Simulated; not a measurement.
## Structure search for Zn2NiO4

The calculation used an electronic-structure code, DFT PBE, scalar-relativistic, plane waves, PAW. All cells share a 420 eV cutoff and Γ-centred k meshes spaced at most about 0.3 Å⁻¹ (about 0.25 or finer for metals, 2π included). Spin is collinear in cells that carry moments; the others ran without spin or lost their moments.

Energies over the elements count from the elements' standard structures at the same level (O₂ as a molecule), with no fitted energy shifts.

All energies are static (0 K, no zero-point motion). Only the structures computed here compete, so a lower one can exist. Kohn–Sham gaps at this level usually fall short of measured ones. In such compounds of Ni a zero gap at this level may well be an artefact, since no Hubbard U is applied. A magnetic state wasn't ruled out in cells without spin, among them Imma. Another magnetic order may lie lower.

Invented guesses were relaxed alike, and ends that match in structure, energy and magnetic state were merged. ΔE counts from the first row. Coordination counts O atoms around Ni and Zn (those within 1.25 times the shortest such distance or 1.15 times the sum of covalent radii; a slash parts the counts of unlike sites). The ends were matched against large subsets of the Crystallography Open Database and the Materials Project, so a missing match doesn't prove that a structure is unreported.

```
#                         reached from     type and space group  atoms  Å³/atom  coordination  ΔE (meV/atom)  gap on mesh (eV)           moments  in databases
1  a cell proposed by chemical analogy            Imma (No. 74)     14     10.5  Zn 4/6, Ni 6              0              0.00              none      no match
2  a cell proposed by chemical analogy            Pbam (No. 55)     14      9.7    Zn 6, Ni 6             37              0.28              none      no match
3  a cell proposed by chemical analogy  spinel, Fd-3m (No. 227)     14     10.8    Zn 6, Ni 4            195              0.00  parallel, 1.8 μB      no match
```

The lowest: Space group Imma (No. 74), orthorhombic, a = 5.827 Å, b = 5.885 Å, c = 8.608 Å. Zn on a site of symmetry mm2 has 4 O at 1.94–2.05 Å; around Zn on a site of symmetry 2/m lie 4 O at 2.03 Å and 2 O at 2.18 Å; Ni is surrounded by 6 O at 1.89–1.95 Å; O on its first site has 2 Ni at 1.95 Å and 2 Zn at 2.05–2.18 Å; around O on its second site lie 1 Ni at 1.89 Å and 3 Zn at 1.94–2.03 Å. Its energy over the elements is −1.07 eV/atom. It lies below the elements, which doesn't yet make it stable against other compounds or structures. An observed structure of this formula, if there is one, may be missing.

```cif
data_structure
_symmetry_space_group_name_H-M 'P 1'
_symmetry_Int_Tables_number 1
_cell_length_a 5.9726
_cell_length_b 5.9726
_cell_length_c 5.9726
_cell_angle_alpha 121.609
_cell_angle_beta 120.970
_cell_angle_gamma 87.781
_cell_volume 147.59
loop_
_atom_site_label
_atom_site_type_symbol
_atom_site_fract_x
_atom_site_fract_y
_atom_site_fract_z
_atom_site_occupancy
Zn1 Zn 0.39538 0.14538 0.25000 1
Zn2 Zn 0.60462 0.85462 0.75000 1
Zn3 Zn 0.00000 0.00000 0.50000 1
Zn4 Zn 0.00000 0.50000 0.00000 1
Ni1 Ni 0.00000 0.50000 0.50000 1
Ni2 Ni 0.50000 0.50000 0.00000 1
O1 O 0.25188 0.28332 0.53144 1
O2 O 0.79514 0.28047 0.51466 1
O3 O 0.25188 0.72044 0.96856 1
O4 O 0.26581 0.28047 0.98534 1
O5 O 0.73419 0.71953 0.01466 1
O6 O 0.20486 0.71953 0.48534 1
O7 O 0.74812 0.71668 0.46856 1
O8 O 0.74812 0.27957 0.03144 1
```

The second: Space group Pbam (No. 55), orthorhombic, a = 5.039 Å, b = 9.335 Å, c = 2.892 Å. Zn is surrounded by 5 O at 2.07–2.15 Å and 1 O at 2.28 Å; Ni has 6 O at 1.90–1.91 Å; O on its first site is surrounded by 1 Ni at 1.90 Å and 4 Zn at 2.11–2.15 Å; O on its second site is surrounded by 2 Ni at 1.91 Å, 1 Zn at 2.07 Å and 1 Zn at 2.28 Å. Counting O atoms around Ni and Zn, the first has Zn 4/6, Ni 6 and the second has Zn 6, Ni 6. Cells relaxed within their symmetry can be saddle points.

```yaml
crystal:
  lattice:
    - [5.03913, 0.00000, 0.00000]
    - [0.00000, 9.33467, 0.00000]
    - [0.00000, 0.00000, 2.89230]
  atoms:
    - { symbol: Zn, position: [0.44388, 0.82221, 0.50000] }
    - { symbol: Zn, position: [0.55612, 0.17779, 0.50000] }
    - { symbol: Zn, position: [0.05612, 0.32221, 0.50000] }
    - { symbol: Zn, position: [0.94388, 0.67779, 0.50000] }
    - { symbol: Ni, position: [0.00000, 0.00000, 0.00000] }
    - { symbol: Ni, position: [0.50000, 0.50000, 0.00000] }
    - { symbol: O, position: [0.13969, 0.81132, 0.00000] }
    - { symbol: O, position: [0.86031, 0.18868, 0.00000] }
    - { symbol: O, position: [0.23574, 0.03850, 0.50000] }
    - { symbol: O, position: [0.76426, 0.96150, 0.50000] }
    - { symbol: O, position: [0.63969, 0.68868, 0.00000] }
    - { symbol: O, position: [0.36031, 0.31132, 0.00000] }
    - { symbol: O, position: [0.73574, 0.46150, 0.50000] }
    - { symbol: O, position: [0.26426, 0.53850, 0.50000] }
```

Some structure types and database cells were kept out of the candidates from the start, so a known form may be missing.
